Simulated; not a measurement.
**GdCu2Si2 (ThCr2Si2 type): equation of state**

The task here is to estimate one member of a computed series from the others.

Method: DFT PBE+U (U_eff = 6 eV on Gd 4f), scalar-relativistic, plane waves, PAW.

1 further run of the same task is left out (it didn't finish).

### Starting point

It takes space group I4/mmm (No. 139, tetragonal). The conventional cell has a = 4.014 Å, b = 4.014 Å, c = 9.975 Å, α = 90.00°, β = 90.00°, γ = 90.00°. Gd (site symmetry 4/mmm) has 8 Si at 3.08 Å and 8 Cu at 3.20 Å as nearest neighbours. Around Cu (site symmetry -4m2) lie 4 Si at 2.40 Å. Si (site symmetry 4mm) is surrounded by 1 Si at 2.37 Å and 4 Cu at 2.40 Å and 4 Gd at 3.08 Å.

Coordinates:

```
Gd Cu Si
1.0
    -2.00676    2.00676    4.98741
     2.00676   -2.00676    4.98741
     2.00676    2.00676   -4.98741
Gd Cu Si
1 2 2
Direct
  0.00000 0.00000 0.00000
  0.75000 0.25000 0.50000
  0.25000 0.75000 0.50000
  0.38115 0.38115 0.00000
  0.61885 0.61885 0.00000
```

This cell comes from an earlier session at PBE+U (U_eff = 6 eV on Gd 4f): 16.068 Å³/atom at 0.00 GPa, on a 8×8×8 mesh.

Volume factors to run: 0.980, 1.020, 0.960, 1.040, 1.070, 1.100, 0.945.

The first run:

File input.yaml:

```yaml
crystal:
  lattice:
    - [-1.9932877261, 1.9932877261, 4.9539348441]
    - [1.9932877261, -1.9932877261, 4.9539348441]
    - [1.9932877261, 1.9932877261, -4.9539348441]
  atoms:
    - { symbol: Gd, position: [0.0, 0.0, 0.0], spin: 7.79 }
    - { symbol: Cu, position: [0.75, 0.25, 0.5] }
    - { symbol: Cu, position: [0.25, 0.75, 0.5] }
    - { symbol: Si, position: [0.3811465613, 0.3811465613, 0.0] }
    - { symbol: Si, position: [0.6188534387, 0.6188534387, 0.0] }
basis:
  ecutwfc: 420
  ecutrho_ratio: 4
kpoints:
  mp_grid: { grid: [8, 8, 8] }
hamiltonian:
  xc: pbe
  hubbard:
    sites:
      - { species: Gd, l: f, u_eff: 6.0, starting_ns: start.occupation_matrices }
    ns_hold: { iters: 6 }
scf:
  occupations: { method: gaussian, width: 0.05 }
  lower_state_search: "off"
output:
  forces: true
  stress: true
  eigenvalues: true
  populations: true
magnetization:
  spin_polarized: true
relax:
  f_tol: 0.01
  max_steps: 40
  cell: { stress_tol: 0.1, fix: [volume] }
```

The open shells start from the occupation matrices of the run at the neighbouring geometry (file start.occupation_matrices).

On the command line:

```bash
$ dft run input.yaml --threads 4 --pin off --max-ram 8192MiB --backend cpu --events-out ev --progress --plain --runs-dir out
```

Among the steps run: Volume × 0.980; At 1.020 of the relaxed volume; Volume × 0.960; At 1.040 of the relaxed volume; At 1.070 of the relaxed volume; Volume × 1.100; At 0.945 of the relaxed volume.

One table of the session follows, with a row left open; its other results are not shown here.

It belongs to the step «Energy and pressure against volume». 

```
volume (Å³/atom)  energy (meV/atom)  pressure (GPa)  moment of atom 1 (μB)
          15.184              19.28            7.35                   7.07
          15.425               9.93            5.12                   7.07
          15.746               2.40            2.43                   7.08
          16.068               0.00            0.00                   7.08
          16.389               2.22           -2.18                   7.09
          16.710                  ?               ?                      ?
          17.192              24.93           -6.68                   7.10
          17.674              48.39           -8.85                   7.10
```

**Question.** Estimate the row for volume (Å³/atom) = 16.710.

Worked estimate for «energy (meV/atom)». A straight line through the neighbours (16.389, 2.22) and (17.192, 24.93) gives 2.22 + (24.93 − 2.22) × (16.710 − 16.389) / (17.192 − 16.389) = 11.30; a parabola fitted to 4 rows on both sides gives 8.77.

**Answer.** energy (meV/atom): 8.55; pressure (GPa): -4.13; moment of atom 1 (μB): 7.09. In «energy (meV/atom)» the line misses by +2.75 and the parabola by +0.22.

To keep in mind: Warnings in the runs' records: filled band counts differ across k points, stability check not made.

Time and hardware: 8 of the runs behind this (inputs of 5 atoms) needed 16 to 32 s of wall time each (median 23 s), on 4 threads of Intel Xeon Platinum 8488C (Sapphire Rapids). The hosts were shared, and the program was a development build.
